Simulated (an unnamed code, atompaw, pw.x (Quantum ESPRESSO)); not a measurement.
**Equation-of-state test of one PAW (atompaw) potential (iodine)**

atompaw 4.2.0.5 input, output lines left out:

```
I 53
GGA-PBE scalarrelativistic loggrid 1500 logderivrange -6 5 276
5 5 4 0 0 0
5 1 5
0 0 0
c
c
c
c
v
c
c
c
v
c
v
2
2.50 1.90 2.05 1.50
y
-0.05
n
y
-0.05
n
y
-0.6
n
custom polynom2 7 10 vanderbiltortho besselshape
3 0 ultrasoft
2.50
2.50
2.50
2.50
2.50
0.90
```

Crystal test: sc I in pw.x 7.5, no spin, 10³ k-points, Fermi–Dirac smearing 0.01 Ry, cutoffs 85/850 Ry. The reference is all-electron LAPW (unnamed code) with the same functional, mesh and smearing; V0 and B0 come from Birch–Murnaghan fits to the pressures at five volumes. Errors are pseudo minus all-electron; Δ is the rms difference of the E(V) curves that follow from these fits, minima aligned, over ±6 % about the mean V0. Mesh and smearing are coarse, so the numbers serve the comparison and aren't converged zero-temperature values; the lattice is a test structure that the element need not adopt.

All-electron: a0 = 3.477 Å (V0 = 42.04 Å³/atom), B0 = 20.8 GPa.

Q: How far does the potential miss the all-electron equation of state?

A: mean pressure error (GPa): +7.56. The pressure does not cross zero within the volumes sampled, so no fit is given. This is a poor potential for the solid. The logarithmic derivative shows an extra or strongly shifted pseudo pole above the reference energy (s near 0.30 Ry).

| V (Å³/atom) | P all-electron (GPa) | P pseudo (GPa) |
| --- | --- | --- |
| 39.919 | 1.25 | 10.54 |
| 40.969 | 0.58 | 8.89 |
| 42.020 | 0.01 | 7.47 |
| 43.071 | -0.47 | 6.23 |
| 44.121 | -0.87 | 5.16 |

Q: At the middle volume, how do free energy and pressure move when the wave cutoff is lowered (ecutrho held at 850 Ry)?

A:

```csv
cutoff (Ry),shift of F (meV/atom),shift of P (GPa)
38,+45.4,-0.15
51,+14.9,-0.15
68,+4.0,-0.07
```

The run at the middle volume (56 k-points, 9 iterations) took about 95 s on one core of a shared host (Intel(R) Xeon(R) Platinum 8488C, 192 threads, 744 GiB, load 97).
